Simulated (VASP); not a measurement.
Si4HO8 (a cell with a defect), 26 atoms in the cell. The cell holds a defect, 26 atoms: a = 7.400 Å, b = 7.400 Å, c = 7.400 Å, α = 90.00°, β = 90.00°, γ = 90.00°. The cell was built by a generator and needn't be a form met in nature.

```yaml
Program: VASP 6.6.1
Task: single point
Functional: PBE
Dispersion: D3(BJ)
Potentials_or_basis: VASP PAW PBE potentials, release 64 (Si, O, H)
Cutoff: 450 eV
k_mesh: 2 × 2 × 2
Occupations: gaussian, width 0.02 eV
Spin: no spin polarisation
Further_INCAR_settings: ALGO = Normal; EDIFF = 1e-07; NBANDS = 84
```

Potentials or basis: VASP PAW PBE potentials, release 64 (Si, O, H).

Run with:

```console
$ cat potpaw_PBE.64/Si/POTCAR potpaw_PBE.64/O/POTCAR potpaw_PBE.64/H/POTCAR > POTCAR
$ mpirun -np 1 vasp_std > vasp.out
```

Hardware: 1 thread of Intel(R) Xeon(R) 6975P-C (Granite Rapids), on a shared host.

Question: How long does it take, and how much memory?

Answer: Run time: 4.2 min on 1 thread of Intel(R) Xeon(R) 6975P-C (Granite Rapids), with other jobs on the host, peak memory 0.42 GiB. Counts: scf iterations 17, k points 6.
